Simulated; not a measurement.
## ZrRu (CsCl-type structure)

**The experiment.** The Crystallography Open Database holds a cell as deposited of cubic ZrRu (space group Pm-3m), temperature not stated (1963): a = 3.250 Å, 17.16 Å³/atom.

Computed with an electronic-structure code (plane waves, PAW, 420 eV cutoff): PBE, scalar-relativistic, no spin polarisation, Γ-centred 10×10×10 mesh, 0.05 eV Gaussian smearing. The datasets are the program's generated set soft_2.

```yaml
crystal:
  lattice:
    - [3.27038, 0.00000, 0.00000]
    - [0.00000, 3.27038, 0.00000]
    - [0.00000, 0.00000, 3.27038]
  atoms:
    - { symbol: Zr, position: [0.00000, 0.00000, 0.00000] }
    - { symbol: Ru, position: [0.50000, 0.50000, 0.50000] }
```

The start was a prototype's sites filled with these elements; the Crystallography Open Database holds the compound in this structure.

The geometry was relaxed with PBE and stays fixed; the gap of the first row includes a band path, the others are on their meshes. A negative pressure means that the level wants a smaller cell.

```json
{"level": "PBE", "k-mesh": "10×10×10", "gap (eV)": "metal", "P (GPa)": "0.0", "rough cost (core-min)": "–"}
{"level": "r²SCAN", "k-mesh": "10×10×10, 500 eV", "gap (eV)": "metal", "P (GPa)": "-1.8", "rough cost (core-min)": "0.1"}
```

One more run on this cell gave a gap of zero (metallic), a pressure of 0.1 GPa. Which level was it?
A. HSE06 (6×6×6)
B. LDA (10×10×10)
C. PBE with spin–orbit coupling (10×10×10)
D. PBEsol (10×10×10)

C.

One more run on this cell gave a gap of zero (metallic), a pressure of -2.8 GPa. Which level was it?
A. PBEsol (10×10×10)
B. PBE with spin–orbit coupling (10×10×10)
C. HSE06 (6×6×6)
D. LDA (10×10×10)

C.

The levels offered and not asked for:
```json
{"level": "LDA", "k-mesh": "10×10×10", "gap (eV)": "metal", "P (GPa)": "-10.6", "rough cost (core-min)": "0.04"}
{"level": "PBEsol", "k-mesh": "10×10×10", "gap (eV)": "metal", "P (GPa)": "-6.5", "rough cost (core-min)": "0.04"}
```

**Reading the ladder.**

To first order a pressure P at this geometry moves the equilibrium volume by ΔV/V ≈ P/B0, with B0 = 185 GPa from PBE's equation of state: r²SCAN −1.85/184.7 = −1.0 %, about 17.3 Å³/atom; PBEsol −6.48/184.7 = −3.5 %, about 16.9 Å³/atom; LDA −10.60/184.7 = −5.7 %, about 16.5 Å³/atom; HSE06 −2.81/184.7 = −1.5 %, about 17.2 Å³/atom (from 17.49). These are estimates, not relaxations.

The database's cell has 17.16 Å³/atom; among these estimates HSE06 comes closest.

The pressures rise from LDA over PBEsol to PBE. The gradient terms favour an uneven density and so weaken the binding; PBEsol's are smaller than PBE's, and LDA has none.

**Comparison.** The computed cell (3.270 Å, 17.49 Å³/atom) differs from the database's by +1.9 % in volume, about +0.6 % in length. PBE usually overestimates volumes by a few per cent.

The hybrid's mesh is coarser. The hybrid's pressure is less tightly converged. Pressures are a third of the stress tensor's trace; costs are rough, on shared cores (Arm Neoverse V1).

ZrRu is metallic at every level, and the functional changes its preferred volume far more than its qualitative electronic character. The stiffness implied by B0 = 185 GPa fits strong d–d bonding between an early and a late transition metal. Pooling zirconium's few d electrons with ruthenium's many brings the common d band near half filling, so bonding states are largely occupied and antibonding ones largely empty. Some charge transfer towards the more electronegative ruthenium probably adds a polar contribution.

Spin–orbit coupling shifts the pressure by only 0.1 GPa, as expected for 4d metals, whose broad bands largely quench its effect on cohesion. The choice of exchange–correlation functional therefore matters much more for the lattice constant than this relativistic term.

The closeness of HSE06 to the deposited volume doesn't establish it as the most accurate level: removing thermal and zero-point expansion from the measured cell would lower the static reference, moving it towards PBEsol and away from r²SCAN and PBE.
